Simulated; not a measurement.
TiOTe, ZrOTe, HfOTe: one prototype (Janus 1T monolayer), with Ti, Zr, Hf on the same site. Each was relaxed with r2SCAN in a PAW code, and the gaps are read on those cells (d direct, i indirect). All cells are spin-unpolarised, without nuclear motion, and some may be hypothetical.

| compound | a (Å) | gap, PBE (eV) | gap, r2SCAN (eV) | gap, HSE06 (eV) |
| --- | --- | --- | --- | --- |
| ZrOTe | 3.570 | none (overlap 0.04) | 0.12 i (Γ → K–Γ (0.25)) | 0.44 i (Γ → K–Γ (0.25)) |
| HfOTe | 3.546 | 0 | 0.19 i (Γ → Γ–M (0.70)) | 0.50 i (Γ → Γ–M (0.70)) |

Task: Fill in the row for TiOTe.

Result:

| compound | a (Å) | gap, PBE (eV) | gap, r2SCAN (eV) | gap, HSE06 (eV) |
| --- | --- | --- | --- | --- |
| TiOTe | 3.326 | none (overlap 0.11) | none (overlap 0.02) | 0.39 i (Γ → K–Γ (0.25)) |

Ti is surrounded by 3 O at 2.02 Å and 3 Te at 2.77 Å; O is surrounded by 3 Ti at 2.02 Å; Te is surrounded by 3 Ti at 2.77 Å.

No spin-orbit coupling is included; it can move band edges with weight on the heavy atoms by tenths of an eV.

Overlapping bands make a metal at that level, for which these meshes are coarse; small forces, stresses and energy differences are uncertain. A small overlap in a semilocal functional can be an artefact that a hybrid or GW lifts.

Where an edge lies off the special points, it is a point of the mesh or the k point where a search put PBE's edge or least direct gap, reused for the other functionals, whose own edges may lie a little apart.

The meshes of the hybrids are coarse, so their gaps aren't converged to the digits shown.

For some runs the program warns that the potential is rough where the density is thin, which bears on the empty states there.

Timing: 10 of the runs behind this (inputs of 3 atoms) took 9.3 s to 3.3 min of wall time each (median 22 s), on 2 to 4 threads of AMD EPYC 7R13 (Zen 3) or Arm Neoverse N1, plus one NVIDIA H100 GPU for 3 of the runs. Of these: PBE band structure (2 runs), 9.3 to 11 s each on 2 to 4 threads; HSE06 single point (2 runs), 89 s to 3.3 min each on 2 to 4 threads, plus one NVIDIA H100 GPU for one of the runs. The times give a sense of scale, and aren't a controlled comparison. The hosts were shared, and the program was a development build.
